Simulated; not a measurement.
Computed with DFT PBE, scalar-relativistic, plane waves, PAW. All cells share a 420 eV cutoff and Γ-centred k meshes spaced at most about 0.3 Å⁻¹ (about 0.25 or finer for metals, 2π included). No spin polarisation.

Each guess is relaxed in cell and atoms at zero pressure, on a coarse mesh first where it starts far from rest and then on a converged one. The steps can't lower the symmetry of the start, but it can rise. Energies are static (0 K, no zero-point motion).

Two unrelaxed guesses for Al2GaSb3:

A.

```
Al Ga Sb
1.0
     3.20116   -4.38128    0.00000
     3.20116    4.38128    0.00000
     0.00000    0.00000    6.10784
Al Ga Sb
2 1 3
Direct
  0.20018 0.20018 0.50000
  0.79982 0.79982 0.50000
  0.50000 0.50000 0.50000
  0.68760 0.31240 0.50000
  0.31240 0.68760 0.50000
  0.50000 0.50000 0.00000
```

B.

```
Al Ga Sb
1.0
     3.22194    1.86019    4.76449
    -3.22194    1.86019    4.76449
     0.00000   -3.72037    4.76449
Al Ga Sb
2 1 3
Direct
  0.53870 0.53870 0.53870
  0.69837 0.69837 0.69837
  0.22563 0.22563 0.22563
  0.48516 0.89178 0.48516
  0.48516 0.48516 0.89178
  0.89178 0.48516 0.48516
```

Task: Which guess leads to the lower structure, and by how much?

Result: B ends lower, by 243 meV/atom. A: Cmmm at 28.6 Å³/atom → Cmmm at 36.6 Å³/atom; B: R3m at 28.6 Å³/atom → R3m at 26.3 Å³/atom. Counting Sb atoms around Al and Ga (those within 1.25 times the shortest such distance or 1.15 times the sum of covalent radii; a plus sign parts nearer from farther groups; the shortest distance is added where it is long for a bond; a slash parts the counts of unlike sites), the end of A has Al 2, Ga 4 and the end of B has Al 3/6, Ga 6+3 from 3.4 Å. End of A. Conventional cell: a = 8.351 Å, b = 9.885 Å, c = 5.314 Å. Around Al lie 1 Ga at 2.52 Å and 2 Sb at 2.65 Å; Ga has 2 Al at 2.52 Å, 2 Sb at 2.66 Å and 2 Sb at 2.88 Å; around Sb on a site of symmetry m2m lie 2 Al at 2.65 Å and 1 Ga at 2.88 Å; 1 more site not described. End of B. Conventional cell: a = 6.666 Å, c = 12.315 Å. Al on its first site is surrounded by 6 Sb at 2.80–2.83 Å; around Ga lie 1 Al at 2.76 Å, 6 Sb at 3.44 Å and 3 Sb at 3.76 Å; Sb has 3 Al at 2.80–2.94 Å; 1 more site not described.

Ends held by symmetry can be saddle points. Neither end is the lowest form computed: that has space group P3m1 (No. 156) and lies 178 meV/atom below the better end. Even the lowest of the cells shown lies +0.27 eV/atom against the elements. Spin–orbit coupling, which can matter for Sb, is left out. Some types were kept out of the candidates beforehand, so the set may lack a known form.
